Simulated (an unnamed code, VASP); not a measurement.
One calculation of CsBr, two programs

```xyz
2
Lattice="0.0000 4.0918 4.0918 4.0918 0.0000 4.0918 4.0918 4.0918 0.0000" Properties=species:S:1:pos:R:3 pbc="T T T"
Cs    0.0000    0.0000    0.0000
Br    2.0459    2.0459    2.0459
```

The cell was built by a generator and needn't be a form met in nature.

Alike in both runs: task single point; functional r2SCAN; k mesh 4 × 4 × 4; no spin polarisation.

|  | VASP | unnamed code |
| --- | --- | --- |
| version | VASP 6.6.1 | unnamed code |
| potentials or method | VASP PAW PBE potentials, release 64 (Cs_sv, Br) | plane waves, PAW |
| plane-wave cutoff (eV) | 520 | 500 |
| occupations | gaussian, width 0.01 eV | fixed |
| valence electrons in the cell | 16 | 16 |

The unnamed code gave:

```
gap on the k mesh at the Fermi level (eV) : 4.56
pressure (GPa)                            : 0.0
```

Q: What did VASP give for the same quantities?

A: gap on the k mesh at the Fermi level (eV): 4.55; pressure (GPa): 0.0.

Caveats: the PAW data sets were made with another functional, which shifts forces and pressure a little (VASP); spin-orbit coupling is left out, which moves the levels of the heavy elements. A k mesh can miss the band edges. r2SCAN opens gaps a little over a GGA but as a rule still falls short of measured ones.

Cost of the runs:

- unnamed code: 2.9 s of wall time on 4 threads (processor not recorded), started by `dft run input.yaml --threads 4 --pin off --max-ram 3686MiB --backend cpu --events-out ev --progress --plain --runs-dir out`.

Each run was timed once on a host shared with other jobs, which can slow it. A run may also have computed things that aren't shown. The unnamed code was a development build. These times show the scale of the cost.
